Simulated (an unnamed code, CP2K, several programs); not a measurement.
Energy against volume for AgTlS2 as one 4-atom ordering (P3m1) on the wurtzite lattice, at fixed shape and fractional coordinates, computed by several methods (PBE and r2SCAN, where shown, with plane waves in the unnamed code); the cell shown is that of r2SCAN. With free coordinates or axes held, a curve is too stiff, and on another method's shape its minimum isn't the method's own volume. The symmetry is P3m1 (No. 156, trigonal); a = 4.193 Å, c = 6.810 Å in the conventional setting, 25.93 Å³ an atom. Ag is surrounded by 4 S at 2.49–2.63 Å; Tl is surrounded by 4 S at 2.49–2.66 Å; S is surrounded by 1 Ag at 2.63 Å and 3 Tl at 2.66 Å; S is surrounded by 1 Tl at 2.49 Å and 3 Ag at 2.49 Å. Note: simulated data, non-magnetic, for a generated structure that need not be the stable one. Energies count from each curve's lowest point; fits are third-order Birch-Murnaghan.

```
CELL_PARAMETERS angstrom
4.19325 0.00000 0.00000
-2.09662 3.63146 0.00000
0.00000 0.00000 6.81029
ATOMIC_POSITIONS crystal
Ag 0.33333 0.66667 0.97591
Tl 0.66667 0.33333 0.52347
S 0.33333 0.66667 0.36145
S 0.66667 0.33333 0.88917
```

PBE/DZVP (CP2K), on the shape of the cell shown:
```csv
V (Å³/atom),E (meV/atom)
22.815,137.58
24.371,49.96
25.926,8.53
27.482,0.00
29.037,15.13
```
V₀ = 27.19 Å³ an atom and B₀ = 45 GPa.

light PBE (260 eV and a coarse mesh), on the shape of the cell shown:
```tsv
V (Å³/atom)	E (meV/atom)
23.852	63.38
24.889	25.08
25.926	2.85
26.963	0.00
28.000	6.44
29.037	18.03
```
The points scatter about the fit by more than 0.3 meV an atom, since at so low a cutoff the number of plane waves jumps with the volume, so no fit is quoted.

PBE/SZV (CP2K), on the shape of the cell shown:

| V (Å³/atom) | E (meV/atom) |
| --- | --- |
| 22.815 | 178.29 |
| 24.371 | 62.99 |
| 25.926 | 9.31 |
| 27.482 | 0.00 |
| 29.037 | 22.82 |

V₀ = 27.08 Å³ an atom and B₀ = 62 GPa.

PBE, on the shape of its own relaxed cell:

| V (Å³/atom) | E (meV/atom) |
| --- | --- |
| 25.079 | 15.94 |
| 25.879 | 3.76 |
| 26.679 | 0.00 |
| 27.480 | 3.29 |
| 28.280 | 12.48 |

V₀ = 26.68 Å³ an atom and B₀ = 47 GPa.

r2SCAN, on the shape of its own relaxed cell:
```tsv
V (Å³/atom)	E (meV/atom)
24.371	17.72
25.148	4.16
25.926	0.00
26.704	3.73
27.482	14.06
```
V₀ = 25.92 Å³ an atom and B₀ = 54 GPa.

Wall time of the runs with 4 atoms in the input, where recorded: PBE single point in the unnamed code (11 runs), 1.8 to 5.5 s each; r2SCAN single point in the unnamed code (5 runs), 14 to 17 s each. They ran on 2 threads of Arm Neoverse N1. Each time covers all that its run computed. The hosts were shared with other jobs. The unnamed code was a development build.
